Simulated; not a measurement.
input.yaml

```yaml
crystal:
  lattice:
    - [0.0, 2.3586985243, 2.3586985243]
    - [2.3586985243, 0.0, 2.3586985243]
    - [2.3586985243, 2.3586985243, 0.0]
  atoms:
    - { symbol: Co, position: [0.125, 0.125, 0.125], spin: 0.337 }
    - { symbol: Co, position: [0.875, 0.875, 0.875], spin: 0.337 }
hamiltonian:
  xc: pbesol
  pseudopotentials:
    kind: paw
    paw:
      Co: "pseudopotentials/Co.paw"
basis:
  ecutwfc: 420
  fft_grid_basis: typed
kpoints:
  mp_grid: { grid: [13, 13, 13], shift: [0, 0, 0] }
magnetization:
  spin_polarized: true
scf:
  occupations: { method: fermi_dirac, width: 0.05 }
  lower_state_search: "off"
output:
  stress: true
```

and its output:

```
Warning: the record states the generating functional pbe (its physics header spells it `PBE`), which answers neither for hamiltonian.xc's functional nor for the pbesol family's — results may be inconsistent (PPs are generated against a specific XC)
Engine: dft, aarch64-unknown-linux-gnu
Pseudopotentials: kind: paw
Pseudopotential: Co, paw, valence charge 17, recommended cutoff 420 eV (normal) 
Functional definition: PBEsol
  exchange = pbesol_x
  correlation = pbesol_c
Crystal: 2 atoms, lattice volume = 26.245 Å³
Basis set: ecut = 420 eV, 531 PW (Γ)
Bands: 22, of which v1, the nominal top of the filled ones, is band 17 counted from 1 (16 counted from 0)
Symmetry: 48 space group operations
Space group: Fd-3m (ITA 227), of the structure as read, at distance tolerance 3.0e-5 Å
Magnetic group: BNS 227.128 (UNI 1630), of the structure as read, at distance tolerance 3.0e-5 Å
k-points: 84 of 2197
Non-local potential: Co, projectors of the file, l = 0: 3, l = 1: 2, l = 2: 3, l = 3: 1
PAW form: soft (Blöchl's): semilocal exchange-correlation on the pseudo side does not see the compensation charge
PAW frozen core: Co, regenerated for the run's functional, and the local potential with it (the file was generated under x = pbe(κ = 0.804, μ = 0.2195149727645171), c = pbe(β = 0.06672455060314922))
PAW one-centre angular grid: Co, 590 points (default); XC on 64 Gauss nodes
Initial density: superposition of atomic densities (chi_scale 0.1, normalization cell)
Starting moments: Σ|m| = 0.674 μB on 2 of 2 sites
Initial wavefunctions: pseudopotential atomic-orbital guess
Functional: x = pbesol(κ = 0.804, μ = 0.12345679012345678), c = pbesol(β = 0.046)
iter 1 solved again at ethr=2.06e-3 eV; its pass at ethr=3.10e-3 eV (dr2=7.01e-1 eV) is discarded
SCF iter   1: F=—  HF=-10183.217084 eV  |F-HF|=—  |Δ(HF+E_count)|=         —  Δρ=2.60e-2 (↑2.37e-2 ↓2.60e-2)  dr2=7.04e-1  dr2_m=3.01e-3  M=0.565 μB ∫|m|=0.565 μB  β_m=0.30  ethr=2.06e-3  ⟨swp⟩=1.0  Hψ=19493  notcnv=0
spin=Collinear: Kerker preconditioning applied to the charge; magnetization (m = ρ↑ − ρ↓) channel mixes plain (no charge-response kernel on spin).
SCF iter   2: F=—  HF=-10183.143713 eV  |F-HF|=—  |Δ(HF+E_count)|=   7.34e-2  Δρ=1.96e-2 (↑1.75e-2 ↓1.96e-2)  dr2=3.70e-1  dr2_m=2.20e-3  M=0.543 μB ∫|m|=0.544 μB  β_m=0.30  ethr=2.06e-3  ⟨swp⟩=2.0  Hψ=4331  notcnv=0
SCF iter   3: F=—  HF=-10183.050584 eV  |F-HF|=—  |Δ(HF+E_count)|=   9.31e-2  Δρ=9.37e-3 (↑8.44e-3 ↓9.37e-3)  dr2=8.60e-2  dr2_m=2.31e-3  M=0.521 μB ∫|m|=0.523 μB  β_m=0.30  ethr=1.09e-3  ⟨swp⟩=2.0  Hψ=4803  notcnv=0
SCF iter   4: F=—  HF=-10183.009236 eV  |F-HF|=—  |Δ(HF+E_count)|=   4.13e-2  Δρ=4.87e-3 (↑4.87e-3 ↓4.31e-3)  dr2=5.70e-3  dr2_m=2.50e-3  M=0.501 μB ∫|m|=0.506 μB  β_m=0.30  ethr=2.53e-4  ⟨swp⟩=2.6  Hψ=6670  notcnv=0
SCF iter   5: F=—  HF=-10183.015615 eV  |F-HF|=—  |Δ(HF+E_count)|=   6.38e-3  Δρ=5.10e-3 (↑5.10e-3 ↓2.55e-3)  dr2=2.83e-3  dr2_m=2.49e-3  M=0.485 μB ∫|m|=0.492 μB  β_m=0.30  ethr=1.68e-5  ⟨swp⟩=2.0  Hψ=7474  notcnv=0
...
SCF iter  24: F=—  HF=-10183.021135 eV  |F-HF|=—  |Δ(HF+E_count)|=   6.05e-6  Δρ=4.15e-5 (↑4.08e-5 ↓4.15e-5)  dr2=3.00e-9  dr2_m=4.05e-7  M=0.084 μB ∫|m|=0.086 μB  β_m=0.88  ethr=6.70e-11  ⟨swp⟩=5.9  Hψ=16016  notcnv=0
SCF iter  25: F=—  HF=-10183.021137 eV  |F-HF|=—  |Δ(HF+E_count)|=   2.06e-6  Δρ=4.45e-5 (↑1.95e-5 ↓4.45e-5)  dr2=1.13e-7  dr2_m=2.40e-7  M=0.071 μB ∫|m|=0.072 μB  β_m=0.94  ethr=8.83e-12  ⟨swp⟩=5.0  Hψ=14906  notcnv=0
SCF iter  26: F=—  HF=-10183.021138 eV  |F-HF|=—  |Δ(HF+E_count)|=   1.80e-6  Δρ=2.80e-5 (↑1.64e-5 ↓2.80e-5)  dr2=2.82e-8  dr2_m=1.16e-7  M=0.054 μB ∫|m|=0.055 μB  β_m=0.38  ethr=8.83e-12  ⟨swp⟩=1.5  Hψ=16445  notcnv=0
iter 27 did not close the SCF: its close was put off for a magnetic moment that had not settled (scf_convergence_deferred on its scf_iter line)
SCF iter  27: F=-10183.021139 eV  HF=-10183.021139 eV  |F-HF|=1.78e-9  |Δ(HF+E_count)|=   9.46e-7  Δρ=1.97e-5 (↑1.33e-5 ↓1.97e-5)  dr2=1.32e-8  dr2_m=6.25e-8  M=0.042 μB ∫|m|=0.042 μB  β_m=0.56  ethr=8.83e-12  ⟨swp⟩=5.0  Hψ=14870  notcnv=0
iter 28 did not close the SCF: its close was put off for a magnetic moment that had not settled (scf_convergence_deferred on its scf_iter line)
SCF iter  28: F=-10183.021140 eV  HF=-10183.021140 eV  |F-HF|=2.41e-9  |Δ(HF+E_count)|=   8.85e-7  Δρ=1.19e-5 (↑8.17e-6 ↓1.19e-5)  dr2=5.67e-9  dr2_m=2.24e-8  M=0.024 μB ∫|m|=0.024 μB  β_m=0.98  ethr=8.83e-12  ⟨swp⟩=1.6  Hψ=16383  notcnv=0
iter 29 did not close the SCF: its close was put off for a magnetic moment that had not settled (scf_convergence_deferred on its scf_iter line)
SCF iter  29: F=-10183.021141 eV  HF=-10183.021141 eV  |F-HF|=1.84e-10  |Δ(HF+E_count)|=   4.07e-7  Δρ=1.86e-6 (↑1.86e-6 ↓1.61e-6)  dr2=1.15e-9  dr2_m=3.85e-10  M=0.001 μB ∫|m|=0.001 μB  β_m=0.99  ethr=8.83e-12  ⟨swp⟩=1.9  Hψ=16951  notcnv=0
iter 30 did not close the SCF: its close was put off for a magnetic moment that had not settled (scf_convergence_deferred on its scf_iter line)
SCF iter  30: F=-10183.021141 eV  HF=-10183.021141 eV  |F-HF|=3.66e-10  |Δ(HF+E_count)|=  9.00e-10  Δρ=1.15e-6 (↑1.15e-6 ↓3.27e-7)  dr2=3.81e-10  dr2_m=8.85e-11  M=-0.002 μB ∫|m|=0.002 μB  β_m=0.98  ethr=3.40e-12  ⟨swp⟩=1.1  Hψ=14959  notcnv=0
iter 31 did not close the SCF: its close was put off for a magnetic moment that had not settled (scf_convergence_deferred on its scf_iter line)
SCF iter  31: F=-10183.021141 eV  HF=-10183.021141 eV  |F-HF|=9.19e-10  |Δ(HF+E_count)|=   1.52e-9  Δρ=1.76e-6 (↑1.03e-6 ↓1.76e-6)  dr2=9.97e-10  dr2_m=3.52e-11  M=-0.001 μB ∫|m|=0.001 μB  β_m=0.73  ethr=1.12e-12  ⟨swp⟩=1.2  Hψ=12581  notcnv=0
SCF iter  32: F=-10183.021141 eV  HF=-10183.021141 eV  |F-HF|=2.66e-10  |Δ(HF+E_count)|=  3.87e-10  Δρ=9.62e-7 (↑5.43e-7 ↓9.62e-7)  dr2=2.96e-10  dr2_m=1.18e-11  M=-0.001 μB ∫|m|=0.001 μB  ethr=1.12e-12  ⟨swp⟩=1.1  Hψ=11887  notcnv=0
SCF 1 converged in 32 iterations: F = -10183.021141 eV  dr2 = 2.96e-10
SCF converged after 32 iterations
Magnetization: -0.0006 μB (16.9997 up, 17.0003 down)
Absolute magnetization: 0.0006 μB (∫|ρ↑−ρ↓|, with the PAW one-centre terms)
Spin contamination: 0.0000 ħ² per cell (⟨S²⟩ above its minimum at these occupations)
Per-site moments (μB) at R_I (Å): [(-0.0003010834786298882, 0.842610797288975), (-0.00030108347862985586, 0.842610797288975)]
Free energy (F): -10183.021141 eV
Harris-Foulkes:  -10183.021141 eV  (|F-HF|=2.66e-10)
Internal energy: -10182.990034 eV  (E = F + TS)
E sigma→0 (E₀):  -10183.005587 eV
Entropy (-TS):   -0.031107 eV (-15.554 meV/atom)
Fermi energy:    14.630299 eV
--- Per-component energies (eV) ---
  E_band       = -635.904621
  E_kinetic    = 918.884464
  E_local      = -6886.144991  (includes V_loc(G=0)·N_el)
  E_nonlocal   = 918.322417
  E_hartree    = 2907.066860
  E_xc         = -315.740386
  E_vxc        = -409.387723  (∫ρ·V_xc dr)
  E_paw        = -2973.739237  (= ΣΔE_a)
  E_vpaw       = -991.714414  (= ΣTr[D̂ρ^β])
  E_aug_tail   = 0.000123  (compensation charges beyond the density's cutoff)
  E_ewald      = -4752.016122
  E_core_change = 0.376838  (= ΣΔE_core)
  E_smearing   = -0.031107  (= −TS)
  E_closure    = 0.000000  (closes the sum)
  Σ components = -10183.021141   (vs F -10183.021141, Δ=0.00e0)
--- Stress (GPa, compression-positive) ---
       14.451227      -0.000000       0.000000
        0.000000      14.451227       0.000000
       -0.000000      -0.000000      14.451227
  P = ⅓ Tr σ = 14.4512 GPa (144.512 kbar)
```

Launched by

```sh
dft run input.yaml --threads 2 --pin off --max-ram 5120MiB --backend cpu --events-out ev --progress --plain --runs-dir out
```

On 2 threads of Arm Neoverse V2 (shared host) this took about 8.4 s of wall time and 16 s of CPU time.
